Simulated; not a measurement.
Relaxed sheet of GaAsCl$_{2}$ (a trial structure of the chair type), cell area A = 14.674 Å²:

```
Ga As Cl
1.0
     4.11630    0.00000    0.00000
    -2.05815    3.56482    0.00000
     0.00000    0.00000   34.30667
Ga As Cl
1 1 2
Cartesian
  0.0000 2.3765 16.3833
  2.0582 1.1883 15.6477
  0.0000 2.3765 18.5397
  2.0582 1.1883 13.4594
```

Level of theory: DFT PBE+D3(BJ), scalar-relativistic, plane waves, PAW. Cutoff 420 eV; k points 9×9×1 on the computed 4-atom cell (Γ-centred); Gaussian smearing, width 0.02 eV; no spin polarisation. No periodic images along c.

Under biaxial strain, atoms relaxed, stress positive in compression; ΔE is the free energy at this smearing, of which the stress is the derivative:

```
strain (%)  σxx (N/m)  σyy (N/m)  ΔE (meV/cell) thickness (Å)
        -2      1.131      1.131          19.89          5.107
        +2     -0.906     -0.906          17.28          5.056
```

Problem. Which in-plane elastic constants follow from the stresses?

Solution. With εxx = εyy = ε the tension along x is (C11 + C12)ε. The central difference gives C11 + C12 = (1.131 − (-0.906))/0.04 = 50.9 N/m and C22 + C12 = 50.9 N/m. The layer modulus for a change of area, (C11 + C22 + 2C12)/4, is 25.5 N/m.

Problem. Do the energies agree?

Solution. The second difference [ΔE(−ε) + ΔE(+ε)]/(A·ε²) = (19.89 + 17.28) meV/(14.674 Å² × 0.0004) × 16.02 N/m per eV/Å² = 101.4 N/m should equal C11 + C22 + 2C12 = 101.8 N/m; they differ by 0.4 %, so the two routes agree. The stress in compression and in tension differ in size because of the third-order constants.

Problem. The unstrained thickness between the outer atoms is 5.080 Å. How does it respond?

Solution. d ln t/dε = (5.056 − 5.107)/(5.080 × 0.04) = -0.25: the sheet thins as it is stretched, as its bonds turn towards the plane.

Wall-clock times with 4 atoms in the input, where recorded: PBE+D3(BJ) relaxation (5 runs), 41 to 66 s each; PBE+D3(BJ) cell relaxation, 79 s. They ran on one thread (processor not recorded). The times give a sense of scale, and aren't a controlled comparison. The program was a development build.
